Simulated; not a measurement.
# WN: how the settings move a single-point run

Question: which choices in the input matter for WN?

Computed with an electronic-structure code (reference: DFT, PBEsol, all-electron LAPW, scalar-relativistic, unless a step's input says otherwise).

## (1) Starting point

It takes space group P-6m2 (No. 187, hexagonal). Conventional cell: a = 2.890 Å, b = 2.890 Å, c = 2.830 Å, α = 90.00°, β = 90.00°, γ = 120.00°. W (site symmetry -6m2) is surrounded by 6 N at 2.19 Å. Around N (site symmetry -6m2) lie 6 W at 2.19 Å.

Coordinates:

```
CELL_PARAMETERS angstrom
2.89000 0.00000 0.00000
-1.44500 2.50281 0.00000
0.00000 0.00000 2.83000
ATOMIC_POSITIONS crystal
W 0.33333 0.66667 0.50000
N 0.00000 0.00000 0.00000
```

## (2) Reference

input.yaml

```yaml
crystal:
  lattice:
    - [2.8899985204, 0.0, 0.0]
    - [-1.4449992602, 2.5028121356, 0.0]
    - [0.0, 0.0, 2.83]
  atoms:
    - { symbol: W, position: [0.3333333333, 0.6666666667, 0.5] }
    - { symbol: "N", position: [0.0, 0.0, 0.0] }
kpoints:
  mp_grid: { grid: [16, 16, 14] }
  band_path:
    path:
      - [0.0, 0.0, 0.0]
      - [0.5, 0.0, 0.0]
      - [0.3333333333, 0.3333333333, 0.0]
      - [0.0, 0.0, 0.0]
      - [0.0, 0.0, 0.5]
      - [0.5, 0.0, 0.5]
      - [0.3333333333, 0.3333333333, 0.5]
      - [0.0, 0.0, 0.5]
      - [0.5, 0.0, 0.5]
    npoints: 5
scf:
  occupations: { method: fermi_dirac, width: 0.03 }
hamiltonian:
  xc: pbesol
  pseudopotentials: { kind: all_electron, lapw: { basis_error: 0.001 } }
output:
  forces: true
  stress: true
  eigenvalues: true
```

Started as:

```console
dft run input.yaml --threads 1 --pin off --max-ram 2048MiB --backend cpu --events-out ev --progress --plain --runs-dir out
```

## (3) Again, with scf.algorithm direct_min

input.yaml, as its differences from that of step 2:

```diff
@@ -24,2 +24,3 @@
   occupations: { method: fermi_dirac, width: 0.03 }
+  algorithm: direct_min
 hamiltonian:
```

Q: Predict the outcome of this session. Wanted: for each run, ending; energy change; pressure; gap; force.

The runs gave:

| run | ending | energy change | pressure (GPa) | gap (eV) | force (eV/Å) | cycles | time |
| --- | --- | --- | --- | --- | --- | --- | --- |
| reference | converged | 0 | -5.6 | 0.00 | 0.00 | 8 | 63 s |
| 1: scf.algorithm direct_min | converged | 0.0 meV/atom | -5.6 | 0.00 | 0.00 | 7 | 2.7 min |

Residual by cycle in the longest SCF loop of each run; runs are numbered as in the table. The quantity is the density residual dr2, in eV.

```
cycle  reference    run 1
    1       2.69     2.69
    2     0.0599    0.129
    3     0.0275   2.7e-4
    4     6.3e-4   5.0e-8
    5     9.2e-5   7.9e-7
    6     1.6e-5   1.1e-7
    7     7.4e-8  3.8e-11
    8     1.7e-9        -
```

**Reading.** Same state: the changed solver leaves the energy within 0.5 meV/atom. Cost: 7 SCF cycles against 8, 2.7 min against 63 s. The reference leaves spin out although W can carry a moment, so its state need not be the lowest.
